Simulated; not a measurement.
This input for Ce2O2S-type Gd₂SeO₂ was spoiled on purpose:

```yaml
crystal:
  lattice:
    - [3.9054972334, 0.0, 0.0]
    - [-3.9054972334, 6.7598152233, -0.0001513309]
    - [0.0, -0.0001546548, 6.9106628986]
  atoms:
    - { symbol: Gd, position: [0.3334986616, 0.3334986616, 0.289931168], spin: 7.0 }
    - { symbol: Gd, position: [0.6665013384, 0.1665013384, 0.710068832], spin: 7.0 }
    - { symbol: O, position: [0.3332282137, 0.3332282137, 0.6254521142] }
    - { symbol: O, position: [0.6667717863, 0.1667717863, 0.3745478858] }
    - { symbol: Se, position: [0.0, 1.0, 1.0] }
    - { symbol: Gd, position: [0.3334986616, 0.8334986616, 0.289931168], spin: -7.0 }
    - { symbol: Gd, position: [0.6665013384, 0.6665013384, 0.710068832], spin: -7.0 }
    - { symbol: O, position: [0.3332282137, 0.8332282137, 0.6254521142] }
    - { symbol: O, position: [0.6667717863, 0.6667717863, 0.3745478858] }
    - { symbol: Se, position: [0.0, 0.5, 1.0] }
basis:
  ecutwfc: "400 K"
  ecutrho_ratio: 4
kpoints:
  mp_grid: { grid: [8, 4, 4] }
hamiltonian:
  xc: pbe
scf:
  occupations: { method: gaussian, width: 0.05 }
  max_iter: 50
output:
  forces: true
  stress: true
magnetization:
  spin_polarized: true
```

Launched as:
```sh
dft run input.yaml --threads 4 --pin off --max-ram 8192MiB --backend cpu --events-out ev --progress --plain --runs-dir out
```

**Question.** What is wrong with it?

**Answer.** A cutoff in the wrong unit. Against the sound input: basis.ecutwfc: 420 → "400 K" (the cap on iterations is only a precaution).

What the program printed:

```
Error: inconsistent input (basis.ecutwfc, kpoints): the smallest per-k basis holds n_pw = 0 plane waves (k-point 1, counted from 0 among those solved) but the deck needs at least 65 band(s) per channel, and no run solves more bands than the smallest per-k basis has plane waves; raise basis.ecutwfc until the smallest per-k basis, which caps the automatic band count, holds at least 65 plane waves
```

The input was refused before any iteration. Cost: 0.06 s on 4 threads of Arm Neoverse V1, on a shared host, peak memory 0.083 GiB. The run before the change (PBE, 420 eV, 8×4×4 mesh) gave:

```tsv
run	P (GPa)	gap on the mesh (eV)	cell moment (μB)	largest force component (eV/Å)
sound	0.0	1.68	0.00	0.002
```

The two runs also differ in their start: the sound one had the moments 7.47, 7.47, 0.00, 0.00, 0.00, -7.47, -7.47, 0.00, 0.00, 0.00 μB typed, and went on from the state of an earlier run.

The start was a prototype's sites filled with these elements; the Crystallography Open Database holds the compound in this structure.

Of that run: Semilocal functionals without a U place occupied f levels too high and empty ones too low, so gaps that touch them come out too small. The run wasn't fully tested for a lower electronic state.
